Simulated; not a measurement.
Crystal: CoTe2.

```
Co Te
1.0
     3.84906    0.00000    0.00000
    -1.92453    3.33339    0.00000
     0.00000    0.00000    6.20934
Co Te
1 2
Cartesian
  0.0000 0.0000 0.0000
  0.0000 2.2223 1.5648
  1.9245 1.1111 4.6446
```

Measurements of this composition are mostly on another form, of space group No. 58.

Base run:

- Program: an electronic-structure code
- Functional: r2SCAN
- Potentials or basis: built-in PAW
- Cutoff: 500 eV (not typed: the program's choice for these potentials)
- k mesh: 6 × 6 × 3
- Occupations: gaussian, width 0.05 eV
- Spin: no spin polarisation
- Hubbard terms: Co d U = 8 eV

Its results: band gap on the k mesh none (metal or under the smearing width); pressure -7.6 GPa; largest force 1.392 eV/Å.

Q: The run is repeated on the same cell with these changes: spin from no spin polarisation to collinear spin, random start; hubbard terms from Co d U = 8 eV to Co d U = 6 eV. What comes out?

A: Band gap on the k mesh none (metal or under the smearing width); pressure 1.5 GPa; net moment -1.46 μB per cell; site moments Co -2.47; Te +0.30 μB; largest force 0.068 eV/Å.

Several settings changed at once, so the effect can't be laid on one alone.

Caveats: the PAW data sets come from PBE, with cores solved anew for the run's functional, which leaves a small shift of forces and pressure; the U is typed as a test and isn't derived for this compound; U without spin polarisation on a metal has little footing (some runs); forces of over 1 eV/Å show positions far from the minimum, so gaps and moduli don't describe the material at rest (some runs); the magnetic or orbital state may not be the lowest (some runs); a cell with one magnetic atom can't hold antiferromagnetic order, which such compounds often take (some runs).

Cost: of two timed runs behind this (r2SCAN+U single point; inputs of 3 atoms), the shorter needed 6.5 s of wall time and the longer 1.8 min, on 2 threads of Arm Neoverse V1. Launch command: `dft run input.yaml --threads 2 --pin off --max-ram 5632MiB --backend cpu --events-out ev --progress --plain --runs-dir out`. The hosts were shared with other jobs. The program was a development build.
